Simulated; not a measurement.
The calculation used an electronic-structure code, DFT PBE, scalar-relativistic, plane waves, PAW. All cells share a 420 eV cutoff and Γ-centred k meshes spaced at most about 0.3 Å⁻¹ (about 0.25 or finer for metals, 2π included). No spin polarisation.

Temperature and zero-point effects are left out.

Task: Order these relaxed structures of Ta3AlN4 by energy, lowest first, with the energy over the lowest of them.
A.

```cif
data_structure
_symmetry_space_group_name_H-M 'P-3m1'
_symmetry_Int_Tables_number 164
_cell_length_a 2.9108
_cell_length_b 2.9108
_cell_length_c 11.2822
_cell_angle_alpha 90.000
_cell_angle_beta 90.000
_cell_angle_gamma 120.000
_cell_volume 82.78
loop_
_atom_site_label
_atom_site_type_symbol
_atom_site_symmetry_multiplicity
_atom_site_Wyckoff_symbol
_atom_site_fract_x
_atom_site_fract_y
_atom_site_fract_z
_atom_site_occupancy
Ta1 Ta 1 b 0.00000 0.00000 0.50000 1
Ta2 Ta 2 c 0.00000 0.00000 0.23770 1
Al1 Al 1 a 0.00000 0.00000 0.00000 1
N1 N 2 d 0.33333 0.66667 0.10432 1
N2 N 2 d 0.33333 0.66667 0.62930 1
```

B.

```cif
data_structure
_symmetry_space_group_name_H-M 'I4/mmm'
_symmetry_Int_Tables_number 139
_cell_length_a 4.3748
_cell_length_b 4.3748
_cell_length_c 8.6842
_cell_angle_alpha 90.000
_cell_angle_beta 90.000
_cell_angle_gamma 90.000
_cell_volume 166.20
loop_
_atom_site_label
_atom_site_type_symbol
_atom_site_symmetry_multiplicity
_atom_site_Wyckoff_symbol
_atom_site_fract_x
_atom_site_fract_y
_atom_site_fract_z
_atom_site_occupancy
Ta1 Ta 4 d 0.00000 0.50000 0.25000 1
Ta2 Ta 2 b 0.50000 0.50000 0.00000 1
Al1 Al 2 a 0.00000 0.00000 0.00000 1
N1 N 4 c 0.50000 0.00000 0.00000 1
N2 N 4 e 0.50000 0.50000 0.27621 1
```

C.

```cif
data_structure
_symmetry_space_group_name_H-M 'P-6m2'
_symmetry_Int_Tables_number 187
_cell_length_a 2.9343
_cell_length_b 2.9343
_cell_length_c 11.2638
_cell_angle_alpha 90.000
_cell_angle_beta 90.000
_cell_angle_gamma 120.000
_cell_volume 83.99
loop_
_atom_site_label
_atom_site_type_symbol
_atom_site_symmetry_multiplicity
_atom_site_Wyckoff_symbol
_atom_site_fract_x
_atom_site_fract_y
_atom_site_fract_z
_atom_site_occupancy
Ta1 Ta 2 g 0.00000 0.00000 0.24252 1
Ta2 Ta 1 b 0.00000 0.00000 0.50000 1
Al1 Al 1 a 0.00000 0.00000 0.00000 1
N1 N 2 i 0.66667 0.33333 0.88607 1
N2 N 2 i 0.66667 0.33333 0.37138 1
```

Result: C (0 meV/atom), A (53 meV/atom), B (171 meV/atom). Forms: C P-6m2; A P-3m1; B I4/mmm. Counting N atoms around Al and Ta (those within 1.25 times the shortest such distance or 1.15 times the sum of covalent radii, 1.27 where that leaves under three; a plus sign parts nearer from farther groups; a slash parts the counts of unlike sites): C has Ta 6, Al 6; A has Ta 6, Al 6; B has Ta 4+2/6, Al 2+4. All come from invented guesses.

These runs have no spin–orbit coupling, which can matter for Ta. Cells relaxed within their symmetry can be saddle points. Some types were kept out of the candidates beforehand, so the set may lack a known form.
